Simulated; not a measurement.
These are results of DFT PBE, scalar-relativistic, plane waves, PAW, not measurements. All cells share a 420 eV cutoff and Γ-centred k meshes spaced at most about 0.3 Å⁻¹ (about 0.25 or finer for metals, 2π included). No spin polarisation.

All energies are static (0 K, no zero-point motion).

Two relaxed structures of In5GaN6:

A.

```yaml
crystal:
  lattice:
    - [3.50325, 0.00000, 0.00000]
    - [0.00000, 3.50325, 0.00000]
    - [0.00000, 0.00000, 14.95822]
  atoms:
    - { symbol: In, position: [0.50000, 0.50000, 0.15465] }
    - { symbol: In, position: [0.00000, 0.00000, 0.32729] }
    - { symbol: In, position: [0.50000, 0.50000, 0.50000] }
    - { symbol: In, position: [0.00000, 0.00000, 0.67271] }
    - { symbol: In, position: [0.50000, 0.50000, 0.84535] }
    - { symbol: Ga, position: [0.00000, 0.00000, 0.00000] }
    - { symbol: N, position: [0.50000, 0.00000, 0.24096] }
    - { symbol: N, position: [0.00000, 0.50000, 0.41364] }
    - { symbol: N, position: [0.50000, 0.00000, 0.58635] }
    - { symbol: N, position: [0.00000, 0.50000, 0.75904] }
    - { symbol: N, position: [0.50000, 0.00000, 0.93205] }
    - { symbol: N, position: [0.00000, 0.50000, 0.06795] }
```

B.

```yaml
crystal:
  lattice:
    - [3.29415, 0.00000, 0.00000]
    - [0.00000, 3.29415, 0.00000]
    - [0.00000, 0.00000, 13.89669]
  atoms:
    - { symbol: In, position: [0.00000, 0.00000, 0.84177] }
    - { symbol: In, position: [0.00000, 0.00000, 0.15823] }
    - { symbol: In, position: [0.50000, 0.50000, 0.32873] }
    - { symbol: In, position: [0.00000, 0.00000, 0.50000] }
    - { symbol: In, position: [0.50000, 0.50000, 0.67127] }
    - { symbol: Ga, position: [0.50000, 0.50000, 0.00000] }
    - { symbol: N, position: [0.00000, 0.00000, 0.67060] }
    - { symbol: N, position: [0.50000, 0.50000, 0.84538] }
    - { symbol: N, position: [0.00000, 0.00000, 0.00000] }
    - { symbol: N, position: [0.50000, 0.50000, 0.15462] }
    - { symbol: N, position: [0.00000, 0.00000, 0.32941] }
    - { symbol: N, position: [0.50000, 0.50000, 0.50000] }
```

Question: Which is lower in energy, and by how much?

Answer: A is lower, by 264 meV/atom. A has In and Ga ordered on zinc blende sites, space group P-4m2 (No. 115), 15.3 Å³/atom and no gap on its mesh; B has In and Ga ordered on rock salt sites, space group P4/mmm (No. 123), 12.6 Å³/atom and no gap. Counting N atoms around Ga and In (those within 1.25 times the shortest such distance or 1.15 times the sum of covalent radii, 1.27 where that leaves under three), A has In 4, Ga 4 and B has In 6, Ga 6. The lower one is the more open, so pressure narrows the difference. Even the lower one lies +0.06 eV/atom against the reference forms of the elements (uncorrected), a margin that errors in the energy of the gaseous reference can exceed. In A, In on a site of symmetry 2mm is surrounded by 4 N at 2.18 Å; Ga has 4 N at 2.03 Å; N on its first site has 4 In at 2.18 Å; 4 more sites not described. In B, In on a site of symmetry 4mm is surrounded by 6 N at 2.20–2.38 Å; Ga is surrounded by 2 N at 2.15 Å and 4 N at 2.33 Å; around N on a site of symmetry 4mm lie 6 In at 2.33–2.38 Å; 5 more sites not described. Both come from invented guesses.

The zero gap of P-4m2, P4/mmm may come from the functional, which often closes small gaps. Cells relaxed within their symmetry can be saddle points.
